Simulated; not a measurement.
**Structures of Cs₃Be: which is lowest?**

Plane-wave DFT with scalar-relativistic PAW potentials, cutoff 420 eV, Γ-centred meshes chosen by cell and gap, Gaussian smearing with energies taken to zero width. Every cell was relaxed (cell and atoms) in a run of its own, within the symmetry of its start. Functional: PBE.

Relaxed structures (starts from databases or built by putting these elements on another compound's sites):
A. Pm-3m, 4 atoms in the computed cell, a = 6.505 Å; sites (symmetry × multiplicity) Cs 4/mm.m × 3, Be m-3m × 1; start: built
B. P6_3/mmc, 8 atoms in the computed cell, a = 7.099 Å, c = 12.372 Å; sites (symmetry × multiplicity) Cs -6m2 × 2 + 3m. × 4, Be -6m2 × 2; start: built
C. Fm-3m, 4 atoms in the computed cell, a = 10.100 Å; sites (symmetry × multiplicity) Cs -43m × 8 + m-3m × 4, Be m-3m × 4; start: built

Problem. Rank them by energy. Could pressure change the order?

Solution.
```tsv
structure	group	E − E(lowest) (meV/atom)	V (Å³/atom)	gap on mesh (eV)
B	P6_3/mmc	0.0	67.49	0.00
C	Fm-3m	79	64.39	0.00
A	Pm-3m	79	68.81	0.00
```

B is lowest, 79 meV/atom under C. C is denser by 3.10 Å³/atom, so pressure favours it: ΔE/ΔV, with ΔE in eV and 1 eV/Å³ = 160.2 GPa, gives about 4.1 GPa for equal enthalpy if both cells were rigid, a rough figure since the two compress differently. Other structures may lie lower than all of these, and vibrations aren't counted.

Spin-orbit coupling is left out, which matters for the bands of heavy elements.

Cost: 3 timed runs behind this (PBE cell relaxation; inputs of 4 to 8 atoms) needed 19 s to 2.5 min of wall time each, on one thread of Intel Xeon 6975P-C (Granite Rapids). Launch command: `dft run input.yaml --threads 1 --pin off --max-ram 2560MiB --backend cpu --events-out ev --progress --plain --runs-dir out`. The hosts were shared with other jobs. The program was a development build.
